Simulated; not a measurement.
The calculation used DFT PBE, scalar-relativistic, plane waves, PAW. All cells share a 420 eV cutoff and Γ-centred k meshes spaced at most about 0.3 Å⁻¹ (about 0.25 or finer for metals, 2π included). No spin polarisation.

All energies are static (0 K, no zero-point motion).

Task: Order these relaxed structures of In₃GaSb₂N₂ by energy, lowest first, with the energy over the lowest of them.
A.

```cif
data_structure
_symmetry_space_group_name_H-M 'Pm'
_symmetry_Int_Tables_number 6
_cell_length_a 5.8454
_cell_length_b 3.2391
_cell_length_c 9.5775
_cell_angle_alpha 90.000
_cell_angle_beta 90.980
_cell_angle_gamma 90.000
_cell_volume 181.31
loop_
_atom_site_label
_atom_site_type_symbol
_atom_site_symmetry_multiplicity
_atom_site_Wyckoff_symbol
_atom_site_fract_x
_atom_site_fract_y
_atom_site_fract_z
_atom_site_occupancy
In1 In 1 b 0.50772 0.50000 0.86439 1
In2 In 1 b 0.94902 0.50000 0.64189 1
In3 In 1 a 0.42735 0.00000 0.19944 1
Ga1 Ga 1 a 0.01161 0.00000 0.96448 1
Sb1 Sb 1 b 0.44209 0.50000 0.56078 1
Sb2 Sb 1 a 0.92546 0.00000 0.25382 1
N1 N 1 a 0.34922 0.00000 0.97257 1
N2 N 1 b 0.88754 0.50000 0.87584 1
```

B.

```cif
data_structure
_symmetry_space_group_name_H-M 'P3m1'
_symmetry_Int_Tables_number 156
_cell_length_a 3.3369
_cell_length_b 3.3369
_cell_length_c 17.9230
_cell_angle_alpha 90.000
_cell_angle_beta 90.000
_cell_angle_gamma 120.000
_cell_volume 172.83
loop_
_atom_site_label
_atom_site_type_symbol
_atom_site_symmetry_multiplicity
_atom_site_Wyckoff_symbol
_atom_site_fract_x
_atom_site_fract_y
_atom_site_fract_z
_atom_site_occupancy
In1 In 1 c 0.66667 0.33333 0.52418 1
In2 In 1 b 0.33333 0.66667 0.18034 1
In3 In 1 b 0.33333 0.66667 0.86338 1
Ga1 Ga 1 a 0.00000 0.00000 0.02239 1
Sb1 Sb 1 c 0.66667 0.33333 0.69679 1
Sb2 Sb 1 b 0.33333 0.66667 0.34260 1
N1 N 1 a 0.00000 0.00000 0.13108 1
N2 N 1 b 0.33333 0.66667 0.98924 1
```

C.

```cif
data_structure
_symmetry_space_group_name_H-M 'Cmm2'
_symmetry_Int_Tables_number 35
_cell_length_a 6.7577
_cell_length_b 8.6760
_cell_length_c 6.3407
_cell_angle_alpha 90.000
_cell_angle_beta 90.000
_cell_angle_gamma 90.000
_cell_volume 371.75
loop_
_atom_site_label
_atom_site_type_symbol
_atom_site_symmetry_multiplicity
_atom_site_Wyckoff_symbol
_atom_site_fract_x
_atom_site_fract_y
_atom_site_fract_z
_atom_site_occupancy
In1 In 4 c 0.25000 0.25000 0.38522 1
In2 In 2 b 0.50000 0.00000 0.04754 1
Ga1 Ga 2 a 0.00000 0.00000 0.08594 1
Sb1 Sb 4 e 0.50000 0.26643 0.79150 1
N1 N 4 d 0.76025 0.00000 0.25654 1
```

Result: B (0 meV/atom), A (22 meV/atom), C (142 meV/atom). Forms: B P3m1; A Pm; C Cmm2. Counting N or Sb atoms around Ga and In (for each partner element, those within 1.25 times its shortest distance or 1.15 times the sum of covalent radii, where it is the nearest in units of that sum or under 1.3; a plus sign parts groups by distance over the sum of covalent radii; a slash parts the counts of unlike sites): B has In 1+3/4, Ga 4; A has In 3/4, Ga 4; C has In 4, Ga 4. All come from invented guesses. Even the lowest of the cells shown lies +0.07 eV/atom against the elements.

The k mesh leaves some 4 meV/atom of noise in the energy of each metallic cell. Weakly bound directions are ill-defined at this level, which has no dispersion term (P3m1, Pm), and this can change margins and order among such cells. These runs have no spin–orbit coupling, which can matter for Sb. Cells relaxed within their symmetry can be saddle points. Some structure types and database cells were kept out of the candidates from the start, so a known form may be missing.
